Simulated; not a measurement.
## V started on a Ga site in wurtzite GaAs, 16 atoms, charge 0

A calculation with the program (PAW, plane waves); the settings stand in the input.

Input file:

```yaml
crystal:
  lattice:
    - [7.977850, 0.000000, 0.000000]
    - [-0.000001, 6.909022, 0.000000]
    - [0.000000, 0.000000, 6.570477]
  atoms:
    - { symbol: Ga, position: [0.996021, 0.334426, 0.994576] }
    - { symbol: Ga, position: [0.497313, 0.328393, 0.006777] }
    - { symbol: Ga, position: [0.252065, 0.825977, 0.999073] }
    - { symbol: Ga, position: [0.755862, 0.831318, 0.000218] }
    - { symbol: Ga, position: [0.253569, 0.171360, 0.499886] }
    - { symbol: Ga, position: [0.007596, 0.662828, 0.508230] }
    - { symbol: Ga, position: [0.747221, 0.167379, 0.501336] }
    - { symbol: V, position: [0.502577, 0.662956, 0.494760] }
    - { symbol: As, position: [0.993822, 0.338047, 0.369876] }
    - { symbol: As, position: [0.499900, 0.330911, 0.361151] }
    - { symbol: As, position: [0.247819, 0.825829, 0.373606] }
    - { symbol: As, position: [0.753588, 0.836514, 0.364688] }
    - { symbol: As, position: [0.253705, 0.164241, 0.869200] }
    - { symbol: As, position: [0.997668, 0.665605, 0.874383] }
    - { symbol: As, position: [0.749402, 0.169812, 0.877542] }
    - { symbol: As, position: [0.495222, 0.668901, 0.864514] }
kpoints:
  mp_grid: { grid: [2, 2, 2], shift: [0.5, 0.5, 0.5] }
basis: { ecutwfc: 480, ecutrho_ratio: 8 }
hamiltonian:
  xc: pbesol
scf:
  occupations: { method: fermi_dirac, width: 0.01 }
  max_iter: 6
output:
  forces: true
  eigenvalues: true
  stress: true
```

Started with:

```sh
dft run in.yaml --threads 7 --pin off --max-ram 13300MiB --runs-dir r --events-out ev --progress --plain
```

The end of the output:

```
Initial density: superposition of atomic densities (neutral atoms: chi_scale 0, normalization atom), corrected by the library's trained network
Initial wavefunctions: pseudopotential atomic-orbital guess
Functional: x = pbesol(κ = 0.804, μ = 0.12345679012345678), c = pbesol(β = 0.046)
SCF iter   1: F=—  HF=-67594.557029 eV  |F-HF|=—  |Δ(HF+E_count)|=         —  Δρ=8.91e-3  dr2=3.39e-1  ethr=1.77e-3  ⟨swp⟩=6.0  Hψ=1818  notcnv=0
preconditioner: auto → LDOS  [insulator: Δε(μ)=0.048 eV  Ē_g=13.406 eV  σ=0.010 eV  W_gap=0.83  n_scr=90 (ndim 8)  ℏωp=22.8 eV  f_vac=0.072  D(μ)=11.68/eV (n_scr^D=86)  ε∞_Penn≈3.9  β→1.0]
SCF iter   2: F=—  HF=-67594.661189 eV  |F-HF|=—  |Δ(HF+E_count)|=   1.04e-1  Δρ=2.30e-2  dr2=8.17e-1  ethr=1.51e-4  ⟨swp⟩=3.0  Hψ=1113  notcnv=0  defer=63
SCF iter   3: F=—  HF=-67594.634965 eV  |F-HF|=—  |Δ(HF+E_count)|=   2.62e-2  Δρ=2.08e-2  dr2=6.73e-1  ethr=1.51e-4  ⟨swp⟩=3.0  Hψ=959  notcnv=0  defer=63
SCF iter   4: F=—  HF=-67594.563519 eV  |F-HF|=—  |Δ(HF+E_count)|=   7.14e-2  Δρ=1.50e-2  dr2=3.46e-1  ethr=1.51e-4  ⟨swp⟩=6.0  Hψ=2815  notcnv=0
automatic band count: iteration 4 solves 130 bands in place of 135: the levels show a gap, and the empty bands left out lie too high to hold charge; the band table lists the bands solved (type scf.n_extra_bands for more)
SCF iter   5: F=—  HF=-67594.517745 eV  |F-HF|=—  |Δ(HF+E_count)|=   4.58e-2  Δρ=1.84e-3  dr2=5.49e-3  ethr=1.51e-4  ⟨swp⟩=5.0  Hψ=2763  notcnv=0
SCF iter   6: F=—  HF=-67594.518400 eV  |F-HF|=—  |Δ(HF+E_count)|=   6.54e-4  Δρ=3.03e-3  dr2=1.36e-2  ethr=2.45e-6  ⟨swp⟩=7.2  Hψ=3615  notcnv=0
automatic band count: iteration 6 solves 135 bands in place of 130: the levels no longer show a gap clear of their residuals, so the SCF keeps every band
Error: did not converge after 6 iterations: dr2 = 1.36e-2 (threshold 1.00e-7), under the density mixer `msr1`, which `scf.mixing.algorithm: auto` chose by the deck's other keys (type `scf.mixing.algorithm: msr1` to keep it); raise `scf.max_iter`, which need not help a stalled SCF, or adjust the mixing (`scf.mixing`) or, under a smearing, its width (`scf.occupations.width`, in either direction: ano
```

The calculation stopped without meeting its thresholds.

Run time: the PBEsol single point behind this (16 atoms in its input) lasted 6 s of wall time on 7 threads of Arm Neoverse V2. The host was shared with other jobs. The program was a development build.
